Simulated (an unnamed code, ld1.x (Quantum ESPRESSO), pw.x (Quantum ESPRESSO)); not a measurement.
# tungsten: does the TM potential hold in the solid?

```
Element                 : W (Z = 74)
Generator               : ld1.x (Quantum ESPRESSO) 7.5
Type                    : norm-conserving Troullier–Martins (Kleinman–Bylander form)
Functional              : PBE
Relativity              : scalar-relativistic
Frozen core             : [Xe] 4f14
Valence charge          : 6
Reference configuration : 5d4 6s2 6p0
Partial waves           : 6p (bound, empty): rc 3.85 bohr; 5d (bound): rc 1.85 bohr; 6s (bound): rc 2.85 bohr
Local potential         : the s channel
Core correction         : none
```

Atomic tests: cutoffs needed: 30 Ry and 35 Ry (the cutoffs (Ry, on a coarse ladder) from which the occupation-weighted sum of valence levels, in a spherical-Bessel basis at the reference potential, stays within 10 and 1 mRy of its value at 400 Ry); ghost test: no extra level below or beside the all-electron valence levels (p, d, s, f tested) (spherical-Bessel basis up to 400 Ry, 20 bohr box); largest excitation error: +72 meV (all-electron minus pseudo) for 5d3 6s0 6p0, out of 7 test configurations.

Crystal test: sc W in pw.x 7.5, no spin, 12³ k-points, Fermi–Dirac smearing 0.01 Ry, cutoffs 45/180 Ry. The reference is all-electron LAPW (unnamed code) with the same functional, mesh and smearing; V0 and B0 come from Birch–Murnaghan fits to the pressures at five volumes. Errors are pseudo minus all-electron; Δ is the rms difference of the E(V) curves that follow from these fits, minima aligned, over ±6 % about the mean V0. Mesh and smearing are coarse, so the numbers serve the comparison and aren't converged zero-temperature values; the lattice is a test structure that the element need not adopt.

| V (Å³/atom) | P all-electron (GPa) | P pseudo (GPa) |
| --- | --- | --- |
| 17.612 | 9.79 | 18.91 |
| 18.076 | 3.46 | 11.97 |
| 18.539 | -2.09 | 5.87 |
| 19.002 | -6.95 | 0.48 |
| 19.466 | -11.21 | -4.26 |

All-electron: a0 = 2.638 Å (V0 = 18.36 Å³/atom), B0 = 216.4 GPa.

Pseudopotential: mean pressure error (GPa): +7.99; a0 (Å): 2.671; a0 error (%): +1.24; B0 error (%): -5.2; Δ (meV/atom): 31.7. The largest radius (3.85 bohr) exceeds half the bond length (2.50 bohr), so the spheres overlap, which is one possible source of error among others. This is a poor potential for the solid.

Task: At the middle volume, how do free energy and pressure move when the wave cutoff is lowered (ecutrho kept at four times it)?

Result:

```json
{"cutoff (Ry)": "20", "shift of F (meV/atom)": "+1707.0", "shift of P (GPa)": "-53.25"}
{"cutoff (Ry)": "27", "shift of F (meV/atom)": "+200.7", "shift of P (GPa)": "-10.82"}
{"cutoff (Ry)": "36", "shift of F (meV/atom)": "+2.7", "shift of P (GPa)": "-0.27"}
```

The run at the middle volume (84 k-points, 6 iterations) took about 5.2 s on one core of a shared host (Neoverse-V1, 32 threads, 247 GiB, load 14).
